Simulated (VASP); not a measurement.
Wanted: the native input for a VASP 6.6.1 run.

* Task: work function
* Functional: PBE
* Dispersion: D3(BJ)
* Potentials or basis: VASP PAW PBE potentials, release 64 (Ga_d, As)
* Cutoff: 520 eV
* k mesh: 8 × 6 × 1
* Occupations: gaussian, width 0.05 eV
* Spin: no spin polarisation
* Dipole correction: yes
* Further INCAR settings: ALGO = Fast; EDIFF = 1e-06

The structure of GaAs lies in POSCAR:

```
GaAs                                    
1.0
    4.0165078900      0.0000000000      0.0000000000
    0.0000000000      5.6802000000      0.0000000000
    0.0000000000      0.0000000000     30.4849133200
  Ga              As            
     6     6
Direct
     0.0000000000000000    0.0550070075659437    0.3493198914532074
     0.5000000000000000    0.4783360358327039    0.3973591294443150
     0.0000000000000000    0.9835483007196593    0.4685549412238221
     0.5000000000000000    0.4835483007196591    0.5314450587761776
     0.0000000000000000    0.9783360358327038    0.6026408705556850
     0.5000000000000000    0.5550070075659437    0.6506801085467925
     0.5000000000000000    0.2665461905198717    0.3257668822360420
     0.0000000000000000    0.7309532687563811    0.4019781618372436
     0.5000000000000000    0.2356091966054402    0.4653860014670353
     0.0000000000000000    0.7356091966054402    0.5346139985329645
     0.5000000000000000    0.2309532687563811    0.5980218381627564
     0.0000000000000000    0.7665461905198719    0.6742331177639581
```

The cell was built by a generator and needn't be a form met in nature.

These files were run (other wordings do the same):

INCAR

```
SYSTEM = GaAs
  PREC = Accurate
  ENCUT = 520
  EDIFF = 1E-6
  ISMEAR = 0
  SIGMA = 0.05
  LREAL = .FALSE.
  LASPH = .TRUE.
  NELM = 80
  ALGO = Fast
  ISIF = 2
  LWAVE = .FALSE.
  LCHARG = .TRUE.
  LDIPOL = .TRUE.
  IDIPOL = 3
  DIPOL = 0.5 0.5 0.500
  GGA = PE
  IVDW = 12
  LVHAR = .TRUE.
  LVACPOTAV = .TRUE.
  KPAR = 4
```

KPOINTS

```
Automatic mesh
0
G
  8 6 1
  0 0 0
```

Potentials or basis: VASP PAW PBE potentials, release 64 (Ga_d, As).

Run with:

```sh
$ cat potpaw_PBE.64/Ga_d/POTCAR potpaw_PBE.64/As/POTCAR > POTCAR
$ mpirun -np 4 vasp_std > vasp.out
```

It gave:

```
Largest force                          : 0.019 eV/Å
Band gap on the k mesh                 : 0.93 eV, indirect (least direct gap 0.97 eV)
Dispersion energy per atom             : -0.256 eV
Ionisation potential of the upper face : 4.87 eV
```

Run time: 14 min on 4 MPI ranks on Intel(R) Xeon(R) Platinum 8488C (Sapphire Rapids) (shared host), peak memory 1.1 GiB a rank.
